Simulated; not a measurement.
All numbers below come from DFT PBE, scalar-relativistic, plane waves, PAW. All cells share a 420 eV cutoff and Γ-centred k meshes spaced at most about 0.3 Å⁻¹ (about 0.25 or finer for metals, 2π included). No spin polarisation.

Temperature and zero-point effects are left out.

Two relaxed structures of Na2Li2ZrP2:

A.

```
CELL_PARAMETERS angstrom
-2.65430 2.65430 5.01522
2.65430 -2.65430 5.01522
2.65430 2.65430 -5.01522
ATOMIC_POSITIONS crystal
Na 0.86597 0.86597 0.00000
Na 0.13403 0.13403 0.00000
Li 0.75000 0.25000 0.50000
Li 0.25000 0.75000 0.50000
Zr 0.50000 0.50000 0.00000
P 0.50000 0.00000 0.50000
P 0.00000 0.50000 0.50000
```

B.

```
CELL_PARAMETERS angstrom
1.96507 1.13454 10.81868
-1.96507 1.13454 10.81868
0.00000 -2.26907 10.81868
ATOMIC_POSITIONS crystal
Na 0.12220 0.12220 0.12220
Na 0.87780 0.87780 0.87780
Li 0.60321 0.60321 0.60321
Li 0.39679 0.39679 0.39679
Zr 0.00000 0.00000 0.00000
P 0.71418 0.71418 0.71418
P 0.28582 0.28582 0.28582
```

Task: Which form is favoured at zero pressure, and by what margin per atom?

Result: B is lower, by 289 meV/atom. A has space group I4/mmm (No. 139), 20.2 Å³/atom and no gap on its mesh; B has space group R-3m (No. 166), 20.7 Å³/atom and no gap. Counting Li, Na or Zr atoms around P (for each partner element, those within 1.25 times its shortest distance or 1.15 times the sum of covalent radii, where it is the nearest in units of that sum or under 1.3; a plus sign parts groups by distance over the sum of covalent radii), A has P 2+6 and B has P 6+3. In A, Na is surrounded by 1 Na at 2.69 Å, 4 Li at 2.90 Å, 4 P at 2.98 Å and 1 Zr at 3.67 Å; around Li lie 2 P at 2.51 Å and 4 Na at 2.90 Å; Zr has 4 P at 2.65 Å, 8 Li at 3.65 Å and 2 Na at 3.67 Å; P is surrounded by 2 Li at 2.51 Å, 2 Zr at 2.65 Å and 4 Na at 2.98 Å. In B, Na has 3 Li at 2.96 Å and 3 P at 3.32 Å; Li has 3 P at 2.33 Å, 3 Na at 2.96 Å and 3 Zr at 3.06 Å; Zr has 6 P at 2.74 Å and 6 Li at 3.06 Å; P has 3 Li at 2.33 Å, 3 Zr at 2.74 Å and 3 Na at 3.32 Å. Both come from invented guesses.

Cells relaxed within their symmetry can be saddle points.
